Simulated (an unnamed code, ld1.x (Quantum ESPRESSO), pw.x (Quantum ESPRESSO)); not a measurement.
# pw.x on bcc V: one setting changed

Potential: PAW, ld1.x (Quantum ESPRESSO) 7.5, LDA (PW92); core [Ar], reference 3d3 4s0 4p0; waves: 4s (bound, empty): rcut 1.80, rcutus 2.40 bohr; 4s channel at 2.65 Ry: rcut 1.80, rcutus 2.40 bohr; 4p (bound, empty): rcut 1.95, rcutus 2.60 bohr; 4p channel at 3.7 Ry: rcut 1.95, rcutus 2.60 bohr; 3d (bound): rcut 1.95, rcutus 2.10 bohr; 3d channel at 1.1 Ry: rcut 1.95, rcutus 2.10 bohr; local part: all-electron potential smoothed inside 1.85 bohr (lloc = -2); core correction: Bessel-smoothed model core inside 1.40 bohr; augmentation: BESSEL, radius 1.95 bohr.

The reference run (k-mesh 16³, cutoffs 45/360 Ry, Fermi–Dirac 0.01 Ry, mixing_beta 0.4, conv_thr 1e-9, no spin) gives 3.56 GPa at 12.474 Å³/atom, where all-electron LAPW gives 1.53 GPa. This run, with its own iteration cap, changes input_dft to pbee, a wrong or extreme entry chosen on purpose.

```
&control
  calculation='scf', prefix='x', pseudo_dir='./', outdir='./tmp', tstress=.true., disk_io='none'
/
&system
  ibrav=0, nat=1, ntyp=1, ecutwfc=45, ecutrho=360, nbnd=9,
  occupations='smearing', smearing='fd', degauss=0.01, input_dft='pbee'
/
&electrons
  conv_thr=1e-09, mixing_beta=0.4, electron_maxstep=70
/
ATOMIC_SPECIES
V 1.0 V.UPF
CELL_PARAMETERS angstrom
  -1.46099451 1.46099451 1.46099451
  1.46099451 -1.46099451 1.46099451
  1.46099451 1.46099451 -1.46099451
ATOMIC_POSITIONS crystal
V 0.0000 0.0000 0.0000
K_POINTS automatic
16 16 16 0 0 0
```

```bash
pw.x < V.scf.in > V.scf.out
```

How does the run end?

It converges in 25 iterations; the free energy moves by +1124.08 eV/atom and the pressure by +300.79 GPa. The name is a misspelling that pw.x reads only in part, so most of exchange and correlation is missing and the result is not meaningful.

```
Exchange-correlation= PBEE
     Message from routine setup:
     using ibrav=0 with symmetry is DISCOURAGED, use correct ibrav instead
     lattice parameter (alat)  =       4.7820  a.u.
     unit-cell volume          =      84.1787 (a.u.)^3
     number of electrons       =         5.00
     number of Kohn-Sham states=            9
     kinetic-energy cutoff     =      45.0000  Ry
     charge density cutoff     =     360.0000  Ry
     scf convergence threshold =      1.0E-09
     Exchange-correlation= PBEE
     number of k points=   145  Fermi-Dirac smearing, width (Ry)=  0.0100
     iteration #  1     ecut=    45.00 Ry     beta= 0.40
     total energy              =     -11.64501996 Ry
     estimated scf accuracy    <       4.12366011 Ry
     iteration #  2     ecut=    45.00 Ry     beta= 0.40
     total energy              =     -10.71707301 Ry
     estimated scf accuracy    <       1.08993199 Ry
     iteration #  3     ecut=    45.00 Ry     beta= 0.40
     total energy              =     -10.98769183 Ry
     estimated scf accuracy    <       0.22105326 Ry
     iteration #  4     ecut=    45.00 Ry     beta= 0.40
     total energy              =     -11.14698190 Ry
     estimated scf accuracy    <       0.30716144 Ry
     iteration #  5     ecut=    45.00 Ry     beta= 0.40
     total energy              =     -11.09192855 Ry
     estimated scf accuracy    <       0.08170214 Ry
     iteration #  6     ecut=    45.00 Ry     beta= 0.40
     total energy              =     -11.11449121 Ry
     estimated scf accuracy    <       0.00008714 Ry
     [... 13 iterations left out ...]
     iteration # 20     ecut=    45.00 Ry     beta= 0.40
     total energy              =     -11.11541833 Ry
     estimated scf accuracy    <       0.00000001 Ry
     iteration # 21     ecut=    45.00 Ry     beta= 0.40
     total energy              =     -11.11541833 Ry
     estimated scf accuracy    <       0.00000001 Ry
     iteration # 22     ecut=    45.00 Ry     beta= 0.40
     total energy              =     -11.11541833 Ry
     estimated scf accuracy    <       0.00000001 Ry
     iteration # 23     ecut=    45.00 Ry     beta= 0.40
     total energy              =     -11.11541832 Ry
     estimated scf accuracy    <       0.00000001 Ry
     iteration # 24     ecut=    45.00 Ry     beta= 0.40
     total energy              =     -11.11541832 Ry
     estimated scf accuracy    <          6.8E-09 Ry
     iteration # 25     ecut=    45.00 Ry     beta= 0.40
     the Fermi energy is    28.4757 ev
!    total energy              =     -11.11541832 Ry
     estimated scf accuracy    <          1.2E-10 Ry
     smearing contrib. (-TS)   =      -0.00402183 Ry
     convergence has been achieved in  25 iterations
          total   stress  (Ry/bohr**3)                   (kbar)     P=     3043.57
     Message from routine punch:
     Nothing written, as per user request (disk_io='none')
```

The run took about 35 s on one core of a shared server CPU.
